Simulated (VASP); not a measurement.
# LiSe in VASP: density of states with PBE+D3(BJ)

Aim: the density of states of LiSe with PBE+D3(BJ).

Program: VASP 6.6.1. These are calculated values, not measurements. Logs are shortened: lines on timing, memory, paths and dates and some standing lists are left out, and cuts for length are marked.

### Step 1. The slab as given

The cell holds a slab with vacuum, 4 atoms: a = 3.313 Å, b = 3.313 Å, c = 31.265 Å, α = 90.00°, β = 90.00°, γ = 90.00°.

The cell was built by a generator and needn't be a form met in nature.

### Step 2. Density of states, PBE+D3(BJ)

Contents of POSCAR:

```
LiSe
1.0
    3.3134800430      0.0000000000      0.0000000000
    0.0000000000      3.3134800430      0.0000000000
    0.0000000000      0.0000000000     31.2651326320
Li Se
2 2
Direct
    0.0000000000      0.0000000000      0.4797676753
    0.5000000000      0.5000000000      0.4797676753
    0.0000000000      0.5000000000      0.5394598307
    0.5000000000      0.0000000000      0.4200755198
```

Contents of INCAR.step1:

```
SYSTEM = LiSe
ALGO = Fast ; DIPOL = 0.5 0.5 0.480
EDIFF = 1E-6 ; ENCUT = 520
GGA = PE ; IDIPOL = 3
ISIF = 2 ; ISMEAR = 0
IVDW = 12 ; LASPH = .TRUE.
LCHARG = .TRUE. ; LDIPOL = .TRUE.
LREAL = .FALSE. ; LWAVE = .FALSE.
NBANDS = 17 ; NELM = 100
PREC = Accurate ; SIGMA = 0.1
```

Contents of KPOINTS.step1:

```
k-points
0
G
  12 12 1
  0 0 0
```

Contents of INCAR.step2:

```
SYSTEM = LiSe
ALGO = Fast ; DIPOL = 0.5 0.5 0.480
EDIFF = 1E-6 ; ENCUT = 520
GGA = PE ; ICHARG = 11
IDIPOL = 3 ; ISIF = 2
ISMEAR = -5 ; IVDW = 12
LASPH = .TRUE. ; LCHARG = .FALSE.
LDIPOL = .TRUE. ; LORBIT = 10
LREAL = .FALSE. ; LWAVE = .FALSE.
NEDOS = 1001 ; NELM = 100
PREC = Accurate ; SIGMA = 0.1
```

Contents of KPOINTS.step2:

```
k-points
0
G
  18 18 1
  0 0 0
```

Potentials or basis: VASP PAW PBE potentials, release 64 (Li_sv, Se).

Run with:

```
$ cat potpaw_PBE.64/Li_sv/POTCAR potpaw_PBE.64/Se/POTCAR > POTCAR
$ cp INCAR.step1 INCAR
$ cp KPOINTS.step1 KPOINTS
$ mpirun -np 1 vasp_std > vasp.out
$ cp INCAR.step2 INCAR
$ cp KPOINTS.step2 KPOINTS
$ mpirun -np 1 vasp_std > vasp.out
```

OUTCAR:

```text
SYSTEM = LiSe
   EDIFF = 1E-6
   ENCUT = 520
   GGA = PE
   ICHARG = 11
   ISIF = 2
   ISMEAR = -5
   IVDW = 12
   LASPH = .TRUE.
   LORBIT = 10
   LREAL = .FALSE.
   NELM = 100
   PREC = Accurate
 IVDW          = 12

 ion  position               nearest neighbor table
   1  0.000  0.000  0.480-   2 2.34   2 2.34   2 2.34   2 2.34   3 2.50   3 2.50   4 2.50   4 2.50

   2  0.500  0.500  0.480-   1 2.34   1 2.34   1 2.34   1 2.34   3 2.50   3 2.50   4 2.50   4 2.50

   3  0.000  0.500  0.539-   1 2.50   2 2.50   1 2.50   2 2.50
   4  0.500  0.000  0.420-   1 2.50   2 2.50   2 2.50   1 2.50

  LATTYP: Found a simple tetragonal cell.
 ALAT       =     3.3134800430
 C/A-ratio  =     9.4357389289

  Lattice vectors:

 A1 = (   3.3134800430,   0.0000000000,   0.0000000000)
 A2 = (   0.0000000000,   3.3134800430,   0.0000000000)
 A3 = (   0.0000000000,   0.0000000000,  31.2651326320)

Analysis of symmetry for initial positions (statically):
=====================================================================
 Subroutine PRICEL returns:
 Original cell was already a primitive cell.

 Routine SETGRP: Setting up the symmetry group for a
 simple tetragonal supercell.

 Subroutine GETGRP returns: Found 16 space group operations
 (whereof  4 operations were pure point group operations)
 out of a pool of 16 trial point group operations.

The static configuration has the point symmetry C_2v.
 The point group associated with its full space group is D_4h.

Analysis of symmetry for dynamics (positions and initial velocities):
=====================================================================
 Subroutine PRICEL returns:
 Original cell was already a primitive cell.

 Routine SETGRP: Setting up the symmetry group for a
 simple tetragonal supercell.

 Subroutine GETGRP returns: Found 16 space group operations
 (whereof  4 operations were pure point group operations)
 out of a pool of 16 trial point group operations.

The dynamic configuration has the point symmetry C_2v.
 The point group associated with its full space group is D_4h.

 Subroutine INISYM returns: Found 16 space group operations
 (whereof  4 operations are pure point group operations),
 and found     1 'primitive' translations

----------------------------------------------------------------------------------------

                                     Primitive cell

  volume of cell :     343.2646

  direct lattice vectors                    reciprocal lattice vectors
     3.313480043  0.000000000  0.000000000     0.301797502  0.000000000  0.000000000
     0.000000000  3.313480043  0.000000000     0.000000000  0.301797502  0.000000000
     0.000000000  0.000000000 31.265132632     0.000000000  0.000000000  0.031984512

  length of vectors
     3.313480043  3.313480043 31.265132632     0.301797502  0.301797502  0.031984512

  position of ions in fractional coordinates (direct lattice)
     0.000000000  0.000000000  0.479767675
     0.500000000  0.500000000  0.479767675
     0.000000000  0.500000000  0.539459831
     0.500000000  0.000000000  0.420075520

  ion indices of the primitive-cell ions
   primitive index   ion index
                 1           1
                 2           2
                 3           3
                 4           4

----------------------------------------------------------------------------------------

 KPOINTS: k-points

Automatic generation of k-mesh.
 Grid dimensions read from file:
 generate k-points for:   18   18    1

 Generating k-lattice:

  Cartesian coordinates                     Fractional coordinates (reciprocal lattice)
     0.016766528  0.000000000  0.000000000     0.055555556  0.000000000  0.000000000
     0.000000000  0.016766528  0.000000000     0.000000000  0.055555556  0.000000000
     0.000000000  0.000000000  0.031984512     0.000000000  0.000000000  1.000000000

  Length of vectors
     0.016766528  0.016766528  0.031984512

  Shift w.r.t. Gamma in fractional coordinates (k-lattice)
     0.000000000  0.000000000  0.000000000

 TETIRR: Found    495 inequivalent tetrahedra from     1944

 Subroutine IBZKPT returns following result:
 ===========================================

 Found     55 irreducible k-points:

 Following reciprocal coordinates:
            Coordinates               Weight
  0.000000  0.000000  0.000000      1.000000
  0.055556  0.000000  0.000000      4.000000
  0.111111  0.000000  0.000000      4.000000
  0.166667  0.000000  0.000000      4.000000
  0.222222  0.000000  0.000000      4.000000
  0.277778  0.000000  0.000000      4.000000
[... 16 lines left out ...]
  0.277778  0.111111  0.000000      8.000000
  0.333333  0.111111  0.000000      8.000000
 [... further k-points ...]
   k-points           NKPTS =     55   k-points in BZ     NKDIM =     55   number of bands    NBANDS=     13
   number of dos      NEDOS =   1001   number of ions     NIONS =      4
   total plane-waves  NPLWV = 188160
   dimension x,y,z NGX =    28 NGY =   28 NGZ =  240
   dimension x,y,z NGXF=    56 NGYF=   56 NGZF=  480
   ions per type =               2   2
   NGX,Y,Z   is equivalent  to a cutoff of  14.05, 14.05, 12.76 a.u.
   NGXF,Y,Z  is equivalent  to a cutoff of  28.10, 28.10, 25.52 a.u.
 SYSTEM =  LiSe
   PREC   = accura    normal or accurate (medium, high low for compatibility)
   ISTART =      0    job   : 0-new  1-cont  2-samecut
   ICHARG =     11    charge: 1-file 2-atom 10-const
   ISPIN  =      1    spin polarized calculation?
   LNONCOLLINEAR =      F non collinear calculations
   LSORBIT =      F    spin-orbit coupling
   LASPH  =      T    aspherical Exc in radial PAW
   ENCUT  =  520.0 eV  38.22 Ry    6.18 a.u.   6.16  6.16 58.13*2*pi/ulx,y,z
   NELM   =    100;   NELMIN=  2; NELMDL=  0     # of ELM steps
   EDIFF  = 0.1E-05   stopping-criterion for ELM
   LREAL  =      F    real-space projection
   EDIFFG = 0.1E-04   stopping-criterion for IOM
   NSW    =      0    number of steps for IOM
   IBRION =     -1    ionic relax: 0-MD 1-quasi-New 2-CG
   NFREE  =      0    steps in history (QN), initial steepest desc. (CG)
   ISIF   =      2    stress and relaxation
   ISYM   =      2    0-nonsym 1-usesym 2-fastsym
   POTIM  = 0.5000    time-step for ionic-motion
   TEBEG  =    0.0;   TEEND  =   0.0 temperature during run
   PSTRESS=    0.0 pullay stress
   NELECT =      18.0000    total number of electrons
   NUPDOWN=      -1.0000    fix difference up-down
   EMIN   =  10.00;   EMAX   =-10.00  energy-range for DOS
   EFERMI =   0.00;   METHOD = LEGACY
   ISMEAR =    -5;   SIGMA  =   0.10  broadening in eV -4-tet -1-fermi 0-gaus
   EFERMI_NEDOS =   21; number of points for ismear=-14 and -15
   IALGO  =     68    algorithm
   IMIX   =      4    mixing-type and parameters
     AMIX     =   0.40;   BMIX     =  1.00
     AMIX_MAG =   1.60;   BMIX_MAG =  1.00
  volume/ion in A,a.u.               =      85.82       579.12
  Fermi-wavevector in a.u.,A,eV,Ry     =   0.612758  1.157946  5.108620  0.375473
  Thomas-Fermi vector in A             =   1.669162
   LORBIT       =     10    0 simple, 1 ext, 2 COOP (PROOUT), +10 PAW based schemes
   GGA     = PE    functional components
   LHFCALC =     F    Hartree Fock is set to
   AEXX    =    0.0000 exact exchange contribution
   IVDW    =    12    specifies the selected vdW correction
   LEPSILON=     F    determine dielectric tensor
   LRPA    =     F    only Hartree local field effects (RPA)
 non-spin polarized calculation
 RMM-DIIS sequential band-by-band and
 Fermi weights with tetrahedron method with Bloechl corrections
  energy-cutoff  :      520.00
  volume of cell :      343.26
 maximum number of plane-waves:      9320
 NGX is ok and might be reduce to    28

 number of electron      17.9999995 magnetization

 dipolmoment           0.000000      0.000000     -0.000181 electrons x Angstroem

 Free energy of the ion-electron system (eV)
  ---------------------------------------------------
  ext. energy  EPLUGINS =         0.00000000
  ---------------------------------------------------
  free energy    TOTEN  =       -12.42657642 eV

  energy without entropy =      -12.42657642  energy(sigma->0) =      -12.42657642

 E-fermi :  -4.1540     XC(G=0):  -2.2759

 val. band max:       -4.1156124913   @ k =   0.0556   0.0556   0.0000
 cond. band min:      -4.1234905457   @ k =   0.1111   0.0000   0.0000
 fundamental gap:     -0.0078780544
 Fermi energy:        -4.1540083457

 k-point     1 :       0.0000    0.0000    0.0000
  band No.  band energies     occupation
      1     -49.6695      2.00000
      2     -49.4826      2.00000
      3     -16.9551      2.00000
      4     -16.8719      2.00000
      5      -7.3230      2.00000
      6      -6.2775      2.00000
      7      -3.8599      0.00000
      8      -3.8599      0.00000
      9      -3.2929      0.00000
     10      -3.2929      0.00000
     11       0.2346      0.00000
     12       1.0592      0.00000
     13       1.4686      0.00000

 k-point     2 :       0.0556    0.0000    0.0000
  band No.  band energies     occupation
      1     -49.6680      2.00000
      2     -49.4839      2.00000
      3     -16.9342      2.00000
      4     -16.8511      2.00000
      5      -7.3037      2.00000
      6      -6.2606      2.00000
      7      -4.0841      0.61209
      8      -3.8384      0.00000
      9      -3.5312      0.00000
     10      -3.2776      0.00000
     11       0.3023      0.00000
     12       1.2462      0.00000
     13       1.7892      0.00000

 k-point     3 :       0.1111    0.0000    0.0000
  band No.  band energies     occupation
      1     -49.6636      2.00000
      2     -49.4878      2.00000
      3     -16.8727      2.00000
      4     -16.7900      2.00000
      5      -7.2472      2.00000
      6      -6.2138      2.00000
      7      -4.6412      2.14928
      8      -4.1235      0.75753
      9      -3.7752      0.00000
     10      -3.2333      0.00000
     11       0.4578      0.00000
     12       1.3855      0.00000
     13       1.8952      0.00000
[... 305 lines left out ...]
 k-point    23 :       0.2778    0.1111    0.0000
  band No.  band energies     occupation
      1     -49.6306      2.00000
      2     -49.5176      2.00000
      3     -16.4229      2.00000
      4     -16.3514      2.00000
      5      -6.9255      2.00000
      6      -6.7174      2.00000
      7      -6.1517      2.00000
      8      -5.8411      2.00000
      9      -4.1040      0.79126
     10      -3.7452     -0.00085
     11       0.4419      0.00000
     12       1.0548      0.00000
     13       2.6211      0.00000

 k-point    24 :       0.3333    0.1111    0.0000
  band No.  band energies     occupation
      1     -49.6176      2.00000
      2     -49.5297      2.00000
      3     -16.2759      2.00000
      4     -16.2148      2.00000
      5      -7.2575      2.00000
      6      -7.1501      2.00000
      7      -6.3710      2.00000
      8      -5.8042      2.00000
      9      -3.9335      0.26069
     10      -3.6402     -0.10249
     11       0.1679      0.00000
     12       1.0137      0.00000
     13       2.6600      0.00000

 [... further k-points ...]

------------------------ aborting loop because EDIFF is reached ----------------------------------------

 vacuum level on the upper side and lower side of the slab       (xc-potential included)        -0.009        -0.006

 Edisp (eV)   -0.92401

 E8    (eV) :    -0.4060

  FORCE on cell =-STRESS in cart. coord.  units (eV):
  Direction    XX          YY          ZZ          XY          YZ          ZX
  --------------------------------------------------------------------------------------
  -------------------------------------------------------------------------------------
  Total      -0.03564    -0.03564    -0.05502     0.00000     0.00000     0.00000
  in kB      -0.16634    -0.16634    -0.25681     0.00000     0.00000     0.00000
  external pressure =       -0.20 kB  Pullay stress =        0.00 kB

 VOLUME and BASIS-vectors are now :
 -----------------------------------------------------------------------------
  energy-cutoff  :      520.00
  volume of cell :      343.26
      direct lattice vectors                 reciprocal lattice vectors
     3.313480043  0.000000000  0.000000000     0.301797502  0.000000000  0.000000000
     0.000000000  3.313480043  0.000000000     0.000000000  0.301797502  0.000000000
     0.000000000  0.000000000 31.265132632     0.000000000  0.000000000  0.031984512

 POSITION                                       TOTAL-FORCE (eV/Angst)
 -----------------------------------------------------------------------------------
      0.00000      0.00000     15.00000        -0.000000     -0.000000     -0.000000
      1.65674      1.65674     15.00000        -0.000000     -0.000000     -0.000000
      0.00000      1.65674     16.86628         0.000000      0.000000      0.000341
      1.65674      0.00000     13.13372         0.000000      0.000000     -0.000341
 -----------------------------------------------------------------------------------
    total drift:                               -0.000000     -0.000000     -0.013894

  FREE ENERGIE OF THE ION-ELECTRON SYSTEM (eV)
  ---------------------------------------------------
  free  energy   TOTEN  =       -13.3505828228 eV

  energy  without entropy=      -13.3505828228  energy(sigma->0) =      -13.35058282

 vacuum level on the upper side and lower side of the slab         1.755         1.758

 total charge

# of ion       s       p       d       tot
------------------------------------------
    1        2.041   0.091   0.000   2.131
    2        2.041   0.091   0.000   2.131
    3        1.493   2.216   0.018   3.727
    4        1.493   2.216   0.018   3.727
--------------------------------------------------
tot          7.067   4.613   0.036  11.716
```

It took 6.5 min on 1 thread of Intel Xeon 6975P-C (Granite Rapids), shared host; peak memory 0.56 GiB.

Results:

- Valence electrons inside the program's atomic spheres: Li 2.13; Se 3.73
- Dispersion energy per atom: -0.231 eV

Levels at points of the mesh, in eV from the Fermi level:
```csv
k point,band 6,band 7,band 8,band 9,band 10,band 11,band 12,band 13
"(0.00, 0.00, 0.00)",-2.12,0.29,0.29,0.86,0.86,4.39,5.21,5.62
"(0.50, 0.00, 0.00)",-3.93,-1.85,-1.85,1.28,1.28,4.35,4.35,7.78
"(0.50, 0.50, 0.00)",-2.76,-2.73,-2.73,-1.63,-1.63,3.31,3.31,7.73
```

States per cell in windows of 0.5 eV (zero at the Fermi level; states under -8 eV left out):
```csv
from (eV),total,Se3_p,Se4_p,Li1_p,Li2_p,Se3_d,Se4_d
-8.0,0.00,0.00,0.00,0.00,0.00,0.00,0.00
-7.5,0.00,0.00,0.00,0.00,0.00,0.00,0.00
-7.0,0.00,0.00,0.00,0.00,0.00,0.00,0.00
-6.5,0.00,0.00,0.00,0.00,0.00,0.00,0.00
-6.0,0.00,0.00,0.00,0.00,0.00,0.00,0.00
-5.5,0.00,0.00,0.00,0.00,0.00,0.00,0.00
-5.0,0.00,0.00,0.00,0.00,0.00,0.00,0.00
-4.5,0.00,0.00,0.00,0.00,0.00,0.00,0.00
-4.0,0.71,0.13,0.13,0.00,0.00,0.00,0.00
-3.5,1.10,0.21,0.21,0.01,0.01,0.00,0.00
-3.0,1.76,0.35,0.35,0.01,0.01,0.00,0.00
-2.5,1.35,0.30,0.30,0.01,0.01,0.00,0.00
-2.0,3.29,0.76,0.76,0.04,0.04,0.00,0.00
-1.5,1.06,0.26,0.26,0.01,0.01,0.00,0.00
-1.0,0.67,0.17,0.17,0.00,0.00,0.00,0.00
-0.5,0.61,0.16,0.16,0.00,0.00,0.00,0.00
0.0,0.90,0.25,0.25,0.01,0.01,0.00,0.00
0.5,0.77,0.24,0.24,0.00,0.00,0.00,0.00
1.0,0.39,0.13,0.13,0.00,0.00,0.00,0.00
1.5,0.00,0.00,0.00,0.00,0.00,0.00,0.00
2.0,0.00,0.00,0.00,0.00,0.00,0.00,0.00
2.5,0.00,0.00,0.00,0.00,0.00,0.00,0.00
3.0,0.11,0.01,0.01,0.00,0.00,0.00,0.00
3.5,0.52,0.04,0.04,0.03,0.03,0.01,0.01
4.0,1.44,0.08,0.08,0.07,0.07,0.03,0.03
4.5,1.13,0.07,0.07,0.04,0.04,0.02,0.02
5.0,0.90,0.06,0.06,0.02,0.02,0.01,0.01
5.5,0.24,0.01,0.01,0.00,0.00,0.00,0.00
6.0,0.25,0.01,0.01,0.00,0.00,0.00,0.00
6.5,0.81,0.01,0.01,0.01,0.01,0.02,0.02
7.0,0.73,0.01,0.01,0.01,0.01,0.03,0.03
7.5,0.05,0.00,0.00,0.00,0.00,0.00,0.00
```

Caveat: the cutoff is under 1.25 times the usual one of these potentials, so pressure, stress and relaxed cells hold a basis-set (Pulay) error; tetrahedron occupations give inexact forces and stress in metals.
